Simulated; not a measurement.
This AlBAs₂ structure is the end of a relaxation. The cell was found from a structure generator's guess, not taken from experiment.

The calculation used DFT PBE, scalar-relativistic, plane waves, PAW. Cutoff 420 eV, Γ-centred mesh, Gaussian smearing, no spin polarisation.

```
CELL_PARAMETERS angstrom
1.85786 1.07264 6.23933
-1.85786 1.07264 6.23933
0.00000 -2.14528 6.23933
ATOMIC_POSITIONS crystal
Al 0.49914 0.49914 0.49914
B 0.99790 0.99790 0.99790
As 0.36638 0.36638 0.36638
As 0.88658 0.88658 0.88658
```

Energies over the elements count from the elements' standard structures at the same level, with no fitted energy shifts.

Task: What space group does it have?

Result: R3m (No. 160), with Al and B ordered on zinc blende sites. Conventional cell: a = 3.716 Å, c = 18.718 Å. Al is surrounded by 4 As at 2.37–2.49 Å; B has 1 As at 2.08 Å and 3 As at 2.24 Å; As on its first site has 3 B at 2.24 Å and 1 Al at 2.49 Å; around As on its second site lie 1 B at 2.08 Å and 3 Al at 2.37 Å.

Task: What is its formation energy per atom?

Result: −0.013 eV/atom. The formation energy is too near zero to say whether this cell lies below the elements.

Task: Is it a metal?

Result: No, the gap on the 12×12×12 mesh is 0.46 eV.

The last run used a 12×12×12 mesh for its 4-atom cell and Gaussian smearing of 0.02 eV. Kohn–Sham gaps at this level usually fall short of measured ones. The reference form of As is held partly by dispersion forces, which this level lacks. A structure relaxed within its symmetry needn't be a true minimum. Another cell of AlBAs2 relaxed alike, in P-4m2, lies 25 meV/atom lower, so this cell isn't the stable form at this level.

Wall time of the runs with 4 atoms in the input, where recorded: PBE single point, 4.8 s; PBE cell relaxation (3 runs), 26 s to 1.8 min each. They ran on one thread of Intel Xeon Platinum 8259CL (Skylake/Cascade Lake). Launch command: `dft run input.yaml --threads 1 --pin off --max-ram 2560MiB --backend cpu --events-out ev --progress --plain --runs-dir out`. This isn't a like-for-like benchmark. The hosts were shared, so the times are rough. The program was a development build.
